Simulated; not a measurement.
Abstraction of Cl: C4H9Cl + GeH2Cl → C4H9 + GeH2Cl2

Species: C4H9Cl (1-chlorobutane) `CCCCCl`, singlet; GeH2Cl `[Cl][GeH2]`, doublet; C4H9 (1-butyl radical) `[CH2]CCC`, doublet; GeH2Cl2 (dichlorogermane) `[Cl][GeH2][Cl]`, singlet. A radical takes Cl: the energy is the difference in strength between the C–Cl bond broken and the Ge–Cl bond made.

Shapes, held fixed at every level: PBE0-D4/def2-TZVP. Flexible molecules stand in one conformer, not always the lowest. Programs: an electronic-structure code. The zero-point and thermal change to 298 K, harmonic and unscaled (PBE0-D4/def2-TZVP), is -7.5 kJ/mol.

(1) Estimate ΔH(298 K) of this reaction.

Results:

(1) MP2/def2-TZVPP gives ΔH(298 K) = -51.4 kJ/mol; the levels span -63.9 to -40.8. The median of the levels is -51.4. No measured value is set beside it here. Open shells run unrestricted unless RO is named. Relativity is left out for Ge unless named. Correlated rows may include outer-core shells of Ge, which these sets cover unevenly. Core time is wall time times threads, on shared x86 and Arm servers, and rough.

| level | kind | ΔH(298 K) (kJ/mol) | core time (sum over the molecules) |
| --- | --- | --- | --- |
| PBE-D4/def2-TZVPP | GGA | -40.8 | 41 s |
| r2SCAN-D4/def2-TZVPP | meta-GGA | -61.3 | 70 s |
| BHLYP-D4/def2-TZVPP | global hybrid | -63.9 | 55 s |
| PBE0-D4/def2-TZVPP | global hybrid | -50.5 | 52 s |
| wB97M-V/def2-TZVPP | range-separated hybrid | -46.9 | 2.8 min |
| B2PLYP/def2-TZVPP | double hybrid | -54.7 | 83 s |
| CCSD(T)/def2-SVP | coupled cluster or CI | -51.4 | 2 min |
| MP2/def2-TZVPP | perturbation theory | -51.4 | – |

Chlorine transfer from carbon to germanium is exothermic at every level, so the Ge–Cl bond formed is stronger than the C–Cl bond broken. The main reason is electronegativity: germanium is more electropositive than carbon, which gives its bond to chlorine a larger ionic contribution. The butyl radical left behind is a primary alkyl radical with only modest hyperconjugative stabilisation, so the driving force lies mostly in the new bond. This fits the known readiness of germyl radicals to take halogen atoms from alkyl halides.

The sign is secure, but the size is less so. The exothermicity grows from PBE through PBE0 to BHLYP, as the share of exact exchange rises, yet r2SCAN, which has none, lies close to BHLYP; exchange admixture alone therefore doesn't order the functionals. The identical MP2 and CCSD(T) values don't establish convergence, because the coupled-cluster result uses a smaller basis, in which errors in describing the two polar bonds need not cancel.

Run times: 36 timed runs behind this (inputs of 4 to 14 atoms) took 1.1 s to 2.7 min of wall time each (median 4.6 s), on 2 to 4 threads of Arm Neoverse V1 or Intel Xeon 6975P-C (where recorded). Among them: PBE-D4/def2-TZVPP single point (4 runs, 4 to 14 atoms), 1.6 to 3.4 s each on 2 to 4 threads; PBE0-D4/def2-TZVPP single point (4 runs, 4 to 14 atoms), 1.9 to 4.6 s each on 2 to 4 threads; BHLYP-D4/def2-TZVPP single point (4 runs, 4 to 14 atoms), 1.9 to 4.7 s each on 2 to 4 threads; MP2/def2-TZVPP single point (13 atoms), 8 s on 4 threads; wB97M-V/def2-TZVPP single point (4 runs, 4 to 14 atoms), 6.5 to 15 s each on 2 to 4 threads; PBE0-D4/def2-TZVP vibrational analysis (4 runs, 4 to 14 atoms), 29 s to 2.7 min each on 2 to 4 threads. This isn't a like-for-like benchmark. Some hosts were shared with other jobs. The program was a development build.
